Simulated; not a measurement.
## Two states of GdSe

```
CELL_PARAMETERS angstrom
0.08443 2.85209 2.72832
2.89246 -0.00267 2.81541
2.90438 2.95111 -0.01459
ATOMIC_POSITIONS crystal
Gd 0.95954 0.01135 0.95488
Se 0.51522 0.54324 0.48605
```

The numbers come from plane-wave PAW DFT: r2SCAN, with U_eff = 6.76 eV on Gd f (all-electron-ortho-atomic projectors), 500 eV, 6×5×5 Γ-centred k points, gaussian occupations (width 0.2331 eV). Nothing was relaxed.

State A: no moments (no spin polarisation). State B: Gd1 up (collinear spin).

Question: Which state is lower, and how do they differ?

Answer: State B is lower by 4014.4 meV an atom at zero smearing; in free energy at this smearing B lies -4022.2 meV an atom from A.

```csv
state,free energy (meV/atom),largest moment in a small sphere (μB),net moment (μB/cell),gap on mesh (eV),pressure (GPa),largest force (eV/Å)
A,4022.2,0.00,0.00,1.06,21.8,2.75
B,0.0,7.08,7.38,metal,14.0,3.26
```

Origin: a cell with some sites substituted, so it need not be a known compound. Caveats: the k mesh is coarse if the cell is a metal; atoms or cell far from equilibrium; wide smearing; open f shell without moments; an odd or shifted mesh can miss the band edges, so this level's true gap may be smaller.

Time and hardware: of two timed runs behind this (inputs of 2 atoms), the shorter took 70 s of wall time and the longer 3.9 min, on one thread (processor not recorded). The program was a development build.
